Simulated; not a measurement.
## Ligand exchange: C4H8 + GeH2(SH)2 → C3H6S + GeH2(CH3)(SH)

Species: C4H8 (1-butene) `C=CCC`, singlet; GeH2(SH)2, singlet; C3H6S (allyl mercaptan) `C=CCS`, singlet; GeH2(CH3)(SH), singlet. The partners trade CH3 for SH: C–CH3 and Ge–SH bonds give way to C–SH and Ge–CH3.

Shapes, held fixed at every level: PBE0-D4/def2-TZVP. Flexible molecules stand in one conformer, not always the lowest. Programs: an electronic-structure code. The zero-point and thermal change to 298 K, harmonic and unscaled (PBE0-D4/def2-TZVP), is -3.8 kJ/mol.

Question: Estimate ΔH(298 K) of this reaction.

Answer: The highest level, CCSD(T)/def2-TZVPP, gives ΔH(298 K) = +61.2 kJ/mol; the levels span +61.2 to +72.4. The column of differences is taken from that level and isn't an error. No measured value is set beside it here. Relativity is left out for Ge. Outer-core shells of Ge are correlated, in sets that cover them unevenly. Core time is wall time times threads, on shared x86 and Arm servers, and rough.

| level | kind | ΔH(298 K) (kJ/mol) | less CCSD(T)/def2-TZVPP | core time (sum over the molecules) |
| --- | --- | --- | --- | --- |
| SPW92/def2-TZVPP | LDA | +63.9 | +2.7 | 8.4 s |
| r2SCAN-D4/def2-TZVPP | meta-GGA | +65.0 | +3.8 | 31 s |
| B3LYP-D4/def2-TZVPP | global hybrid | +64.0 | +2.8 | 30 s |
| wB97M-V/def2-TZVPP | range-separated hybrid | +62.6 | +1.4 | 72 s |
| wB97X-V/def2-TZVPP | range-separated hybrid | +62.4 | +1.2 | 50 s |
| MP2/def2-SVP | perturbation theory | +72.4 | +11.2 | – |
| MP2/def2-TZVPP | perturbation theory | +61.2 | 0.0 | – |
| CCSD(T)/def2-TZVPP | coupled cluster or CI | +61.2 | 0.0 | 6.4 min |

Time and hardware: 32 timed runs behind this (inputs of 7 to 12 atoms) took 0.65 s to 1.8 min of wall time each (median 4.2 s), on 2 to 4 threads of AMD EPYC 7R13 or Arm Neoverse V2 (where recorded), plus one NVIDIA H100 GPU for one of the runs. Of these: CCSD(T)/def2-SVP single point (4 runs), 1.5 to 3.6 s each on 2 to 4 threads; PBE0-D4/def2-TZVP vibrational analysis (4 runs), 44 s to 1.8 min each on 2 to 4 threads. This isn't a like-for-like benchmark. Some hosts and some GPUs were shared, and the program was a development build.
